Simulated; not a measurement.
The calculation used DFT PBE, scalar-relativistic, plane waves, PAW. Settings: cutoff 420 eV, Γ-centred meshes spaced at most about 0.3 Å⁻¹, and about 0.25 Å⁻¹ or finer for metals (2π included), Gaussian smearing. Cells run with spin keep no moment; the others have no spin polarisation.

Each guess is relaxed in cell and atoms at zero pressure, on a coarse mesh first where it starts far from rest and then on a converged one. The steps can't lower the symmetry of the start, but it can rise. Energies are static (0 K, no zero-point motion).

Two unrelaxed guesses for ZrWS₃:

A.

Space group Cmmm (No. 65). a = 5.292 Å, b = 8.410 Å, c = 5.725 Å, α = 90.00°, β = 90.00°, γ = 90.00°
| atom | site | symmetry | x | y | z |
| --- | --- | --- | --- | --- | --- |
| Zr | 2b | mmm | 0.5000 | 0.0000 | 0.0000 |
| W | 2c | mmm | 0.5000 | 0.0000 | 0.5000 |
| S | 4j | m2m | 0.5000 | 0.2461 | 0.5000 |
| S | 2d | mmm | 0.0000 | 0.0000 | 0.5000 |

B.

Space group Amm2 (No. 38). a = 5.644 Å, b = 5.969 Å, c = 6.794 Å, α = 90.00°, β = 90.00°, γ = 90.00°
| atom | site | symmetry | x | y | z |
| --- | --- | --- | --- | --- | --- |
| Zr | 2b | mm2 | 0.5000 | 0.5000 | 0.9479 |
| W | 2a | mm2 | 0.0000 | 0.5000 | 0.9997 |
| S | 4c | .m. | 0.6944 | 0.5000 | 0.6821 |
| S | 2a | mm2 | 0.0000 | 0.5000 | 0.2558 |

Question: Which guess leads to the lower structure, and by how much?

Answer: B ends lower, by 1.26 eV/atom. A: Cmmm at 25.5 Å³/atom → Cmmm at 26.0 Å³/atom; B: Amm2 at 22.9 Å³/atom → P-6m2 at 20.4 Å³/atom. Counting S atoms around W and Zr (those within 1.25 times the shortest such distance or 1.15 times the sum of covalent radii; a plus sign parts nearer from farther groups; the shortest distance is added where it is long for a bond), the end of A has Zr 8 from 3.4 Å, W 4 and the end of B has Zr 6, W 3+2. End of A. Conventional cell: a = 4.651 Å, b = 11.237 Å, c = 4.974 Å. Zr is surrounded by 2 W at 2.49 Å and 8 S at 3.41–3.49 Å; W has 4 S at 2.33–2.45 Å and 2 Zr at 2.49 Å; S on a site of symmetry m2m has 2 S at 2.44 Å and 1 W at 2.45 Å; 1 more site not described. End of B. Conventional cell: a = 3.841 Å, c = 7.984 Å. Around Zr lie 6 S at 2.67 Å; W is surrounded by 3 S at 2.22 Å and 2 S at 2.51 Å; S on a site of symmetry 3m has 1 W at 2.51 Å, 3 Zr at 2.67 Å and 1 S at 2.97 Å; 1 more site not described.

Ends held by symmetry can be saddle points. Spin–orbit coupling, which can matter for W, is left out.
